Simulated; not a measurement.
Level of theory: DFT PBE, scalar-relativistic, plane waves, PAW, and for the lanthanide a 4f-in-core norm-conserving potential. Settings: cutoff 770 eV, Γ-centred meshes spaced at most about 0.3 Å⁻¹, and about 0.25 Å⁻¹ or finer for metals (2π included), Gaussian smearing. No spin polarisation in the final relaxations.

All energies are static (0 K, no zero-point motion).

Two relaxed structures of ErC2:

1.

```
CELL_PARAMETERS angstrom
-2.51253 2.51253 1.40226
2.51253 -2.51253 1.40226
2.51253 2.51253 -1.40226
ATOMIC_POSITIONS crystal
Er 0.00000 0.00000 0.00000
C 0.75000 0.25000 0.50000
C 0.25000 0.75000 0.50000
```

2.

```
CELL_PARAMETERS angstrom
3.14250 0.00000 0.00000
-1.57125 2.72149 0.00000
0.00000 0.00000 3.62824
ATOMIC_POSITIONS crystal
Er 0.00000 0.00000 0.00000
C 0.33333 0.66667 0.50000
C 0.66667 0.33333 0.50000
```

Question: Which form is favoured at zero pressure, and by what margin per atom?

Answer: Cell 1 is lower, by 8 meV/atom. Cell 1 has space group I4/mmm (No. 139), 11.8 Å³/atom and no gap on its mesh; cell 2 has the AlB2 type, space group P6/mmm (No. 191), 10.3 Å³/atom and no gap. Counting C atoms around Er (those within 1.25 times the shortest such distance or 1.15 times the sum of covalent radii, 1.27 where that leaves under three), cell 1 has Er 8 and cell 2 has Er 12. Cell 1 holds C–C chains (shortest 1.40 Å); in cell 2 the shortest C–C distance is 1.81 Å, near bonding range too. The lower one is the more open, so pressure narrows the difference. Even the lower one lies +0.73 eV/atom against the reference forms of the elements (uncorrected), so neither is stable at this level. Both come from invented guesses. A third cell relaxed alike, in C2/m, lies 0.60 eV/atom below the lower of the two; the P6/mmm cell fell into it when its atoms were moved at random.

The k mesh leaves some 4 meV/atom of noise in the energy of each metallic cell. In I4/mmm, P6/mmm an odd number of valence electrons (the lanthanide is held trivalent, its 4f shell in the core) allows no gap without spin; another valence of the lanthanide, a larger cell or a magnetic state could open one. Cells relaxed within their symmetry can be saddle points.

The lanthanide is trivalent by construction, without f bands, f moments or other valences.

Cost: 3 of the runs behind this (PBE cell relaxation; inputs of 3 atoms) took 75 s to 6.9 min of wall time each, on one thread of Arm Neoverse V2. Launch command: `dft run input.yaml --threads 1 --pin off --max-ram 2560MiB --backend cpu --events-out ev --progress --plain --runs-dir out`. The hosts were shared, and the program was a development build.
